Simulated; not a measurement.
The calculation used DFT PBE, scalar-relativistic, plane waves, PAW. Settings: cutoff 420 eV, Γ-centred meshes spaced at most about 0.3 Å⁻¹, and about 0.25 Å⁻¹ or finer for metals (2π included), Gaussian smearing. No spin polarisation.

Temperature and zero-point effects are left out.

Compare these two cells of As2S, each relaxed at this level.

A.

```
As S
1.0
     3.78701    0.00000    0.00000
    -1.89350    3.27964    0.00000
     0.00000    0.00000    4.72855
As S
2 1
Direct
  0.33333 0.66667 0.34946
  0.66667 0.33333 0.65054
  0.00000 0.00000 0.00000
```

B.

```
As S
1.0
     3.87060    0.00000    0.00000
     0.00000    8.35244    0.00000
    -1.75847    0.00000    4.78344
As S
4 2
Direct
  0.01885 0.70599 0.53524
  0.98115 0.20599 0.46475
  0.57097 0.03535 0.65219
  0.42903 0.53535 0.34781
  0.25699 0.50870 0.87546
  0.74301 0.00870 0.12454
```

Question: Which form is favoured at zero pressure, and by what margin per atom?

Answer: B is lower, by 93 meV/atom. A has the anti-cadmium iodide type, space group P-3m1 (No. 164), 19.6 Å³/atom and no gap on its mesh; B has space group P2_1 (No. 4), 25.8 Å³/atom and a gap of 0.06 eV. Counting S atoms around As (those within 1.25 times the shortest such distance or 1.15 times the sum of covalent radii; the shortest distance is added where it is long for a bond), A has As 3 from 2.7 Å and B has As 1. A holds As–As nets (shortest 2.61 Å); B holds As–As chains (shortest 2.55 Å). Even the lower one lies +0.07 eV/atom against the reference forms of the elements (uncorrected), so neither is stable at this level. Origin: A, invented; B, invented, then shaken at random and relaxed again.

Weakly bound directions are ill-defined at this level, which has no dispersion term (P2_1), and this can change margins and order among such cells. Cells relaxed within their symmetry can be saddle points.
